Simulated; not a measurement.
BeSe built on the h-MgO prototype (no longer in that coordination), relaxed with r2SCAN, was run under altered settings. All numbers are computed, without spin polarisation but where a row says otherwise.

```yaml
crystal:
  lattice:
    - [3.66776, 0.00000, 0.00000]
    - [-1.83388, 3.17638, 0.00000]
    - [0.00000, 0.00000, 7.40829]
  atoms:
    - { symbol: Be, position: [0.33333, 0.66667, 0.25000] }
    - { symbol: Be, position: [0.66667, 0.33333, 0.75000] }
    - { symbol: Se, position: [0.66667, 0.33333, 0.25000] }
    - { symbol: Se, position: [0.33333, 0.66667, 0.75000] }
```

The base run's other keys:
```yaml
kpoints:
  mp_grid: { grid: [6, 6, 2] }
hamiltonian:
  xc: hse06
scf:
  occupations: { method: fixed }
  n_extra_bands: 5
```

It takes 13 iterations with 1705 plane waves at 420 eV and 14 k points, and leaves a mean stress of -0.18 GPa. The gap over this mesh is 4.600 eV. It ran on 4 threads of Arm Neoverse N1, on a shared host.

Outcomes, with energy and stress as changes against the base:
```
                                     setting            outcome  ΔF (meV/atom)  Δ mean stress (GPa)  gap on the mesh (eV)  iterations  wall time
    PBE hybrid, exx coeff 0.1, omega 0.3 1/Å          converged              –                 +0.5                 3.935           9       22 s
    PBE hybrid, exx coeff 1.0, omega 0.5 1/Å          converged              –                 -1.2                 5.468          19       29 s
PBE hybrid, exx coeff -0.2, omega 0.2078 1/Å            refused              –                    –                     –           –     0.04 s
                          basis.ecutwfc: 200  converged, warned          +1572                 -0.6                 4.708          13       11 s
```
A dash marks a value that wasn't obtained or can't be compared. Stress is positive in compression. The base took 22 s. The base's mesh is coarse for a hybrid, so its own values aren't converged.

- PBE hybrid, exx coeff 0.1, omega 0.3 1/Å. That is 10 % exact exchange, screened with ω = 0.3 1/Å, against HSE06's 25 % screened at 0.208 1/Å. The mean stress moves by +0.5 GPa and the gap on the mesh by -0.665 eV (to 3.935). Totals of different functionals aren't comparable.
- PBE hybrid, exx coeff 1.0, omega 0.5 1/Å. That is 100 % exact exchange, screened with ω = 0.5 1/Å, against HSE06's 25 % screened at 0.208 1/Å. The mean stress moves by -1.2 GPa and the gap on the mesh by +0.868 eV (to 5.468). Totals of different functionals aren't comparable.
- PBE hybrid, exx coeff -0.2, omega 0.2078 1/Å. The input is refused before any iteration. Error: invalid value for `hamiltonian.xc.exx.coeff`: must be finite and in (0, 1]; got -0.2
- basis.ecutwfc: 200. 551 plane waves in place of 1705. The free energy moves by +1572 meV an atom, the mean stress by -0.6 GPa and the gap on the mesh by +0.108 eV (to 4.708). The basis is too small: these are errors of the cutoff. Warned: cutoff below recommended.

The runs are scalar-relativistic, without spin-orbit coupling.

The program warns that its thresholds are loose for a hybrid's stress.

The meshes of the hybrids are coarse, so their gaps aren't converged to the digits shown.
